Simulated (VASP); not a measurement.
## 2H-WSe2 monolayer and its bilayer

Aim: relax 2H-WSe2 monolayer, place its levels against the vacuum, then find how two sheets stack and bind.

Program: VASP 6.6.1. Level of theory: PBE with D3(BJ), no spin polarisation; plane waves and PAW (W, Se), in the first sound run; inputs show where later runs differ. Results are calculated unless marked as measured.

## 1. Starting point

The cell holds 3 atoms: 1 W and 2 Se. Cell: a = 3.320 Å, b = 3.320 Å, c = 22.000 Å, α = 90.0°, β = 90.0°, γ = 120.0°. Vacuum lies along c.

Structure file:

```xyz
3
Lattice="3.3200 0.0000 0.0000 -1.6600 2.8752 0.0000 0.0000 0.0000 22.0000" Properties=species:S:1:pos:R:3
W     0.0000    1.9168   11.0000
Se    1.6600    0.9584    9.3300
Se    1.6600    0.9584   12.6700
```

## 2. Relaxing the monolayer

The sheet's cell relaxes in its plane with the atoms, while the vacuum is kept.

Contents of INCAR:

```
SYSTEM = WSe2
PREC = Normal
ENCUT = 350
EDIFF = 1E-06
NELM = 120
ISMEAR = 0
SIGMA = 0.03
LREAL = .FALSE.
ALGO = Normal
GGA = PE
IVDW = 12
NBANDS = 15
LASPH = .TRUE.
LORBIT = 11
LWAVE = .FALSE.
LCHARG = .FALSE.
KPAR = 4
IBRION = 2
NSW = 50
ISIF = 3
EDIFFG = -0.015
POTIM = 0.4
IDIPOL = 3
LDIPOL = .TRUE.
DIPOL = 0.5 0.5 0.5
LATTICE_CONSTRAINTS = .TRUE. .TRUE. .FALSE.
```

Contents of POSCAR:

```
WSe2
1.0
    3.3200000000      0.0000000000      0.0000000000
   -1.6600000000      2.8752043406      0.0000000000
    0.0000000000      0.0000000000     22.0000000000
W Se
1 2
Direct
    0.3333333333      0.6666666667      0.5000000000
    0.6666666667      0.3333333333      0.4240909091
    0.6666666667      0.3333333333      0.5759090909
```

Contents of KPOINTS:

```
Automatic mesh
0
Gamma
12 12 1
0 0 0
```

Potentials, in the order of the species: W and Se (PBE family, release 64).

The run is started by

```
mpirun -np 4 vasp_std
```

Output:

```text
[banner, memory and clock lines left out]
running    4 mpi-ranks, on    1 nodes
 distrk:  each k-point on    1 cores,    4 groups
 distr:  one band on    1 cores,    1 groups

 POSCAR found type information on POSCAR W Se
 POSCAR found :  2 types and       3 ions
 LDA part: xc-table for (Slater+PW92), standard interpolation
 POSCAR, INCAR and KPOINTS ok, starting setup
 FFT: planning ... GRIDC
 FFT: planning ... GRID_SOFT
 FFT: planning ... GRID
 WAVECAR not read
 entering main loop
       N       E                     dE             d eps       ncg     rms          rms(c)
DAV:   1     0.105933135743E+03    0.10593E+03   -0.50064E+03   570   0.646E+02
DAV:   2    -0.111067740899E+02   -0.11704E+03   -0.10895E+03   879   0.149E+02
DAV:   3    -0.225413010215E+02   -0.11435E+02   -0.11331E+02   829   0.573E+01
DAV:   4    -0.227412882747E+02   -0.19999E+00   -0.19941E+00   697   0.916E+00
DAV:   5    -0.227452841168E+02   -0.39958E-02   -0.39928E-02   809   0.115E+00    0.218E+01
DAV:   6    -0.219094645350E+02    0.83582E+00   -0.25558E+00   862   0.111E+01    0.839E+00
DAV:   7    -0.217823184650E+02    0.12715E+00   -0.12644E+00   738   0.833E+00    0.532E+00
DAV:   8    -0.216733959146E+02    0.10892E+00   -0.18467E-01   752   0.360E+00    0.428E-01
DAV:   9    -0.216731274959E+02    0.26842E-03   -0.28885E-02   801   0.110E+00    0.241E-01
DAV:  10    -0.216718102221E+02    0.13173E-02   -0.19458E-03   801   0.305E-01    0.133E-01
DAV:  11    -0.216715321744E+02    0.27805E-03   -0.26544E-04   759   0.106E-01    0.777E-02
DAV:  12    -0.216712311572E+02    0.30102E-03   -0.32903E-04   773   0.908E-02    0.193E-02
DAV:  13    -0.216713649391E+02   -0.13378E-03   -0.97546E-05   675   0.489E-02    0.340E-02
DAV:  14    -0.216716763332E+02   -0.31139E-03   -0.42135E-05   626   0.341E-02    0.977E-03
DAV:  15    -0.216717818646E+02   -0.10553E-03   -0.77969E-06   710   0.177E-02    0.142E-02
DAV:  16    -0.216718656109E+02   -0.83746E-04   -0.50825E-06   694   0.946E-03    0.312E-03
DAV:  17    -0.216718922002E+02   -0.26589E-04   -0.43333E-07   688   0.286E-03    0.225E-03
DAV:  18    -0.216719087981E+02   -0.16598E-04   -0.47742E-07   570   0.253E-03    0.142E-03
DAV:  19    -0.216719115642E+02   -0.27660E-05   -0.51688E-08   656   0.102E-03    0.422E-04
DAV:  20    -0.216719134593E+02   -0.18951E-05   -0.64929E-08   467   0.118E-03    0.289E-04
DAV:  21    -0.216719135872E+02   -0.12795E-06   -0.85450E-09   621   0.634E-04
   1 F= -.22666028E+02 E0= -.22666028E+02  d E =-.226660E+02
 curvature:   0.00 expect dE= 0.000E+00 dE for cont linesearch  0.000E+00
 trial: gam= 0.00000 g(F)=  0.157E-04 g(S)=  0.298E-01 ort = 0.000E+00 (trialstep = 0.100E+01)
 search vector abs. value=  0.298E-01
 bond charge predicted
       N       E                     dE             d eps       ncg     rms          rms(c)
DAV:   1    -0.216867449662E+02   -0.14832E-01   -0.13744E+00   598   0.708E+00    0.158E+00
DAV:   2    -0.216600397836E+02    0.26705E-01   -0.42980E-02   731   0.145E+00    0.116E+00
DAV:   3    -0.216512025166E+02    0.88373E-02   -0.36280E-02   724   0.118E+00    0.265E-01
DAV:   4    -0.216503246894E+02    0.87783E-03   -0.32751E-03   717   0.439E-01    0.129E-01
DAV:   5    -0.216504055181E+02   -0.80829E-04   -0.30673E-04   696   0.117E-01    0.713E-02
DAV:   6    -0.216503443883E+02    0.61130E-04   -0.21816E-04   773   0.836E-02    0.119E-02
DAV:   7    -0.216503423968E+02    0.19915E-05   -0.55436E-06   808   0.162E-02    0.521E-03
DAV:   8    -0.216503420118E+02    0.38502E-06   -0.88094E-07   553   0.597E-03
   2 F= -.22673736E+02 E0= -.22673736E+02  d E =-.770731E-02
[...]
3 F= -.22676223E+02 E0= -.22676223E+02  d E =-.101950E-01
[...]
4 F= -.22678405E+02 E0= -.22678405E+02  d E =-.218157E-02
 trial-energy change:   -0.002182  1 .order   -0.002193   -0.002903   -0.001484
 step:   2.0324(harm=  1.9126)  dis= 0.01563  next Energy=   -22.679257 (dE=-0.303E-02)
 bond charge predicted
       N       E                     dE             d eps       ncg     rms          rms(c)
DAV:   1    -0.216627035112E+02    0.55439E-03   -0.13139E-01   577   0.204E+00    0.157E-01
DAV:   2    -0.216625514015E+02    0.15211E-03   -0.55967E-03   724   0.488E-01    0.113E-01
DAV:   3    -0.216624330907E+02    0.11831E-03   -0.14813E-04   738   0.724E-02    0.892E-02
DAV:   4    -0.216623537040E+02    0.79387E-04   -0.15642E-04   703   0.668E-02    0.394E-02
DAV:   5    -0.216623483380E+02    0.53660E-05   -0.25032E-05   710   0.312E-02    0.142E-02
DAV:   6    -0.216623471034E+02    0.12346E-05   -0.26500E-06   738   0.103E-02    0.707E-03
DAV:   7    -0.216623475982E+02   -0.49482E-06   -0.48738E-07   509   0.612E-03
   5 F= -.22679177E+02 E0= -.22679177E+02  d E =-.295318E-02
 curvature:  -1.04 expect dE=-0.819E-05 dE for cont linesearch -0.785E-05
 trial: gam= 0.00000 g(F)=  0.578E-05 g(S)=  0.208E-05 ort =-0.161E-03 (trialstep = 0.115E+01)
 search vector abs. value=  0.786E-05
 reached required accuracy - stopping structural energy minimisation
```

It took 30 s on 4 MPI ranks of AMD EPYC 7R43, shared host; peak memory 0.7 GiB; 1.9 min of CPU time.

Lines that name or quote the potential files are left out of all logs, and their timing lines are given in words.

OUTCAR, selected parts (step 2):

```text
ion  position               nearest neighbor table
   1  0.333  0.667  0.500-   2 2.54   3 2.54   2 2.54   3 2.54   2 2.54   3 2.54
   2  0.667  0.333  0.424-   1 2.54   1 2.54   1 2.54
   3  0.667  0.333  0.576-   1 2.54   1 2.54   1 2.54

  LATTYP: Found a hexagonal cell.
 ALAT       =     3.3200000000
 C/A-ratio  =     6.6265060241

 Subroutine GETGRP returns: Found 12 space group operations
 (whereof 12 operations were pure point group operations)

The static configuration has the point symmetry D_3h.

 Found     19 irreducible k-points:

   k-points           NKPTS =     19   k-points in BZ     NKDIM =     19   number of bands    NBANDS=     15

   dimension x,y,z NGX =    16 NGY =   16 NGZ =  108
   dimension x,y,z NGXF=    32 NGYF=   32 NGZF=  216

   ENCUT  =  350.0 eV  25.72 Ry    5.07 a.u.   5.06  5.06 33.56*2*pi/ulx,y,z

   NELECT =      18.0000    total number of electrons

 k-points in reciprocal lattice and weights: Automatic mesh
   0.00000000  0.00000000  0.00000000       0.007
   0.08333333  0.00000000  0.00000000       0.042
   0.16666667  0.00000000  0.00000000       0.042
   0.25000000  0.00000000  0.00000000       0.042
   0.33333333  0.00000000  0.00000000       0.042
   0.41666667  0.00000000  0.00000000       0.042
   0.50000000  0.00000000  0.00000000       0.021
   0.08333333  0.08333333  0.00000000       0.042
   0.16666667  0.08333333  0.00000000       0.083
[...]
0.33333333  0.25000000  0.00000000       0.083
   0.33333333  0.33333333  0.00000000       0.014

 Edisp (eV)   -1.01515

 dipolmoment           0.000000      0.000000      0.000000 electrons x Angstroem

 average (electrostatic) potential at core
       1 -47.8090       2 -60.3269       3 -60.3269

 E-fermi :  -1.9043

 k-point     1 :       0.0000    0.0000    0.0000
  band No.  band energies     occupation
    ...
      5      -4.3647      2.00000
      6      -4.3413      2.00000
      7      -3.2270      2.00000
      8      -3.2270      2.00000
      9      -2.5239      2.00000
     10       0.9467      0.00000
     11       0.9467      0.00000
     12       1.0980      0.00000
     13       1.0980      0.00000
     14       2.1952      0.00000
    ...

 k-point     2 :       0.0833    0.0000    0.0000
  band No.  band energies     occupation
    ...
      5      -4.5567      2.00000
      6      -4.2611      2.00000
      7      -3.4068      2.00000
      8      -3.2150      2.00000
      9      -2.5460      2.00000
     10       0.6262      0.00000
     11       0.6953      0.00000
     12       0.9594      0.00000
     13       1.1253      0.00000
     14       2.4977      0.00000
    ...

 k-point     3 :       0.1667    0.0000    0.0000
  band No.  band energies     occupation
    ...
      5      -5.0585      2.00000
      6      -3.9746      2.00000
      7      -3.8271      2.00000
      8      -3.3990      2.00000
      9      -2.6980      2.00000
     10       0.0088      0.00000
     11       0.4872      0.00000
     12       0.6474      0.00000
     13       1.5213      0.00000
     14       2.9410      0.00000
    ...

 Edisp (eV)   -1.01683

  Total       0.00898     0.00898    -0.08891     0.00000     0.00000    -0.00000
  in kB       0.07025     0.07025    -0.69555     0.00000     0.00000    -0.00000
  external pressure =       -0.19 kB  Pullay stress =        0.00 kB

  energy-cutoff  :      350.00
  volume of cell :      204.81
      direct lattice vectors                 reciprocal lattice vectors
     3.278675417  0.000000000  0.000000000     0.305001219  0.176092536  0.000000000
    -1.639337708  2.839416202  0.000000000    -0.000000000  0.352185072  0.000000000
     0.000000000  0.000000000 22.000000000     0.000000000  0.000000000  0.045454545

 POSITION                                       TOTAL-FORCE (eV/Angst)
 -----------------------------------------------------------------------------------
     -0.00000      1.89294     11.00000         0.000000      0.000000     -0.000000
      1.63934      0.94647      9.31474         0.000000      0.000000      0.008656
      1.63934      0.94647     12.68526        -0.000000     -0.000000     -0.008656
 -----------------------------------------------------------------------------------
    total drift:                                0.000001     -0.000001      0.000000

  FREE ENERGIE OF THE ION-ELECTRON SYSTEM (eV)
  ---------------------------------------------------
  free  energy   TOTEN  =       -22.6791765008 eV

  energy  without entropy=      -22.6791765008  energy(sigma->0) =      -22.67917650

 reached required accuracy - stopping structural energy minimisation

 vacuum level on the upper side and lower side of the slab         2.949         2.949

 total charge
# of ion       s       p       d       tot
------------------------------------------
    1        0.537   0.624   4.197   5.358
    2        1.475   2.352   0.068   3.895
    3        1.475   2.352   0.068   3.895
--------------------------------------------------
tot          3.487   5.328   4.333  13.148

[... 3 further parts left out ...]
```

CONTCAR:

```
WSe2
   1.00000000000000
     3.2786754165168595    0.0000000000000000    0.0000000000000000
    -1.6393377082584297    2.8394162015014608    0.0000000000000000
     0.0000000000000000    0.0000000000000000   22.0000000000000000
  W               Se
     1     2
Direct
     0.3333333332999970    0.6666666667000030    0.5000000000000000
     0.6666666667000030    0.3333333332999970    0.4233974757567864
     0.6666666667000030    0.3333333332999970    0.5766025242432137
```

This run has no spin polarisation, although W can carry a moment. The gap is read on the k-mesh alone, so it is an upper bound where the band edges lie off the mesh. The data set W keeps the semicore shell frozen, which is cheaper and a little less accurate. The run keeps the 12 symmetry operations of its start, so it cannot find a distortion of lower symmetry.

The steps of the relaxation:

```csv
step,energy less that of the first step (eV),largest force (eV/Å),pressure (GPa),volume (Å³)
1,0.0000,0.0143,-0.58,210.00
2,-0.0077,0.3096,0.54,204.23
3,-0.0102,0.2007,0.15,206.10
4,-0.0124,0.1034,0.07,205.51
5,-0.0131,0.0087,-0.02,204.81
```

```csv
cell as run,before,after,change
a (Å),3.320,3.279,-1.2 %
b (Å),3.320,3.279,-1.2 %
```

The atoms that moved most (Å, along periodic axes as changes of fractional coordinates times the final cell, across vacuum about the mean position):

| atom | dx | dy | dz | length |
| --- | --- | --- | --- | --- |
| Se2 | 0.000 | 0.000 | -0.015 | 0.015 |
| Se3 | 0.000 | 0.000 | 0.015 | 0.015 |

The relaxed structure:

```
W Se
1.0
     3.27868    0.00000    0.00000
    -1.63934    2.83942    0.00000
     0.00000    0.00000   22.00000
W Se
1 2
Direct
  0.33333 0.66667 0.50000
  0.66667 0.33333 0.42340
  0.66667 0.33333 0.57660
```

This step gave:

| Quantity | Value |
| --- | --- |
| electronic cycles | 50 |
| electrons | 18 |
| free energy (TOTEN) | -22.68 eV |
| Fermi energy | -1.904 eV |
| metallic | no |
| dipole moment | 0, 0, 0 e·Å |
| gap on the k-mesh | 1.645 eV |
| least direct gap on the k-mesh | 1.682 eV |

The run ended after 5 ionic steps, 0.013 eV below its first step, once forces and stress met EDIFFG = -0.015.

## 3. A second relaxation

The plane waves were chosen for the start cell, so the relaxation is repeated from its end.

INCAR: that of step 2 with these lines changed.

```diff
@@ -18,3 +18,3 @@
 IBRION = 2
-NSW = 50
+NSW = 30
 ISIF = 3
```

Contents of POSCAR:

```
WSe2
1.0
    3.2786754165      0.0000000000      0.0000000000
   -1.6393377083      2.8394162015      0.0000000000
    0.0000000000      0.0000000000     22.0000000000
W Se
1 2
Direct
    0.3333333333      0.6666666667      0.5000000000
    0.6666666667      0.3333333333      0.4233974758
    0.6666666667      0.3333333333      0.5766025242
```

KPOINTS is that of step 2.

The run is started by

```
mpirun -np 4 vasp_std
```

Output:

```text
[... set-up lines as in an earlier step ...]
 entering main loop
       N       E                     dE             d eps       ncg     rms          rms(c)
DAV:   1     0.103893134161E+03    0.10389E+03   -0.49745E+03   578   0.644E+02
DAV:   2    -0.117718263636E+02   -0.11566E+03   -0.10796E+03   909   0.148E+02
DAV:   3    -0.225172766216E+02   -0.10745E+02   -0.10670E+02   808   0.554E+01
DAV:   4    -0.226939549547E+02   -0.17668E+00   -0.17604E+00   696   0.862E+00
DAV:   5    -0.226976823074E+02   -0.37274E-02   -0.37263E-02   794   0.111E+00    0.224E+01
DAV:   6    -0.219000493249E+02    0.79763E+00   -0.23400E+00   855   0.107E+01    0.883E+00
DAV:   7    -0.217734421427E+02    0.12661E+00   -0.12714E+00   731   0.830E+00    0.533E+00
DAV:   8    -0.216623586321E+02    0.11108E+00   -0.19359E-01   738   0.370E+00    0.424E-01
DAV:   9    -0.216621275966E+02    0.23104E-03   -0.30767E-02   808   0.113E+00    0.240E-01
DAV:  10    -0.216606155555E+02    0.15120E-02   -0.22533E-03   780   0.327E-01    0.129E-01
DAV:  11    -0.216603647931E+02    0.25076E-03   -0.25835E-04   759   0.107E-01    0.770E-02
DAV:  12    -0.216600375813E+02    0.32721E-03   -0.38723E-04   752   0.986E-02    0.230E-02
DAV:  13    -0.216601810069E+02   -0.14343E-03   -0.96567E-05   661   0.499E-02    0.395E-02
DAV:  14    -0.216605345765E+02   -0.35357E-03   -0.44627E-05   626   0.366E-02    0.105E-02
DAV:  15    -0.216606281586E+02   -0.93582E-04   -0.66577E-06   724   0.175E-02    0.120E-02
DAV:  16    -0.216607278881E+02   -0.99729E-04   -0.66407E-06   703   0.114E-02    0.324E-03
DAV:  17    -0.216607551224E+02   -0.27234E-04   -0.48851E-07   695   0.330E-03    0.197E-03
DAV:  18    -0.216607697896E+02   -0.14667E-04   -0.42540E-07   554   0.249E-03    0.143E-03
DAV:  19    -0.216607724513E+02   -0.26617E-05   -0.59396E-08   642   0.110E-03    0.477E-04
DAV:  20    -0.216607744479E+02   -0.19966E-05   -0.75106E-08   488   0.126E-03    0.262E-04
DAV:  21    -0.216607745818E+02   -0.13389E-06   -0.90754E-09   642   0.662E-04
   1 F= -.22677603E+02 E0= -.22677603E+02  d E =-.226776E+02
 curvature:   0.00 expect dE= 0.000E+00 dE for cont linesearch  0.000E+00
 trial: gam= 0.00000 g(F)=  0.606E-05 g(S)=  0.145E-08 ort = 0.000E+00 (trialstep = 0.100E+01)
 search vector abs. value=  0.606E-05
 reached required accuracy - stopping structural energy minimisation
```

Wall time 12 s (4 MPI ranks); peak memory 0.65 GiB.

Parts of OUTCAR (step 3):

```text
  LATTYP: Found a hexagonal cell.
 ALAT       =     3.2786754165
 C/A-ratio  =     6.7100268265

The static configuration has the point symmetry D_3h.

 Found     19 irreducible k-points:

   ENCUT  =  350.0 eV  25.72 Ry    5.07 a.u.   5.00  5.00 33.56*2*pi/ulx,y,z

   NELECT =      18.0000    total number of electrons

 E-fermi :  -1.9017

 k-point     1 :       0.0000    0.0000    0.0000
  band No.  band energies     occupation
    ...
      5      -4.3621      2.00000
      6      -4.3392      2.00000
      7      -3.2247      2.00000
      8      -3.2247      2.00000
      9      -2.5215      2.00000
     10       0.9490      0.00000
     11       0.9490      0.00000
     12       1.1003      0.00000
     13       1.1003      0.00000
     14       2.2087      0.00000
    ...

 k-point     2 :       0.0833   -0.0000    0.0000
  band No.  band energies     occupation
    ...
      5      -4.5545      2.00000
      6      -4.2587      2.00000
      7      -3.4044      2.00000
      8      -3.2127      2.00000
      9      -2.5437      2.00000
     10       0.6287      0.00000
     11       0.6976      0.00000
     12       0.9617      0.00000
     13       1.1276      0.00000
     14       2.5143      0.00000
    ...

 Edisp (eV)   -1.01683

  Total       0.00024     0.00024    -0.09753    -0.00000    -0.00000     0.00000
  in kB       0.00186     0.00186    -0.76292    -0.00000    -0.00000     0.00000
  external pressure =       -0.25 kB  Pullay stress =        0.00 kB

  energy-cutoff  :      350.00
  volume of cell :      204.81
      direct lattice vectors                 reciprocal lattice vectors
     3.278675417  0.000000000  0.000000000     0.305001219  0.176092536  0.000000000
    -1.639337708  2.839416202  0.000000000     0.000000000  0.352185072  0.000000000
     0.000000000  0.000000000 22.000000000     0.000000000  0.000000000  0.045454545

 POSITION                                       TOTAL-FORCE (eV/Angst)
 -----------------------------------------------------------------------------------
     -0.00000      1.89294     11.00000         0.000000      0.000000      0.000000
      1.63934      0.94647      9.31474        -0.000000     -0.000000      0.008860
      1.63934      0.94647     12.68526        -0.000000      0.000000     -0.008860
 -----------------------------------------------------------------------------------
    total drift:                                0.000001     -0.000001      0.000000

  FREE ENERGIE OF THE ION-ELECTRON SYSTEM (eV)
  ---------------------------------------------------
  free  energy   TOTEN  =       -22.6776034846 eV

  energy  without entropy=      -22.6776034846  energy(sigma->0) =      -22.67760348

 vacuum level on the upper side and lower side of the slab         2.824         2.824

 total charge
# of ion       s       p       d       tot
------------------------------------------
    1        0.537   0.624   4.200   5.361
    2        1.475   2.352   0.068   3.895
    3        1.475   2.352   0.068   3.895
--------------------------------------------------
tot          3.487   5.327   4.336  13.150

[... 5 parts as in an earlier step ...]

[... 7 further parts left out ...]
```

CONTCAR:

```
WSe2
   1.00000000000000
     3.2786754165000001    0.0000000000000000    0.0000000000000000
    -1.6393377083000000    2.8394162015000002    0.0000000000000000
     0.0000000000000000    0.0000000000000000   22.0000000000000000
  W               Se
     1     2
Direct
     0.3333333332999970    0.6666666667000030    0.5000000000000000
     0.6666666667000030    0.3333333332999970    0.4233974758000016
     0.6666666667000030    0.3333333332999970    0.5766025241999984
```

Little changed from the start: no atom moved by 0.005 Å and no cell edge by 0.1 %.

This step gave:

- electronic cycles: 21
- Fermi energy: -1.902 eV

The start already met the threshold, so nothing moved.

(Part 1 of 8 ends here.)

[Lines on the potential files, build, host, timing and source positions are cut from VASP's logs without a mark.]

[Logs are printed without paths, hosts, clocks, repeated set-up lines and the standing remarks that a program may print on its own settings, such as how far it seeks lower states.]

[Hosts, paths, dates, database ids (printed as entryN), source tags and the programs' standing remarks are cut or masked in the printed files.]

[Runs that stopped without an error message from VASP are left out.]

[In band tables of VASP the shares of atoms and orbitals are scaled to a sum of 1 inside the atoms' spheres.]
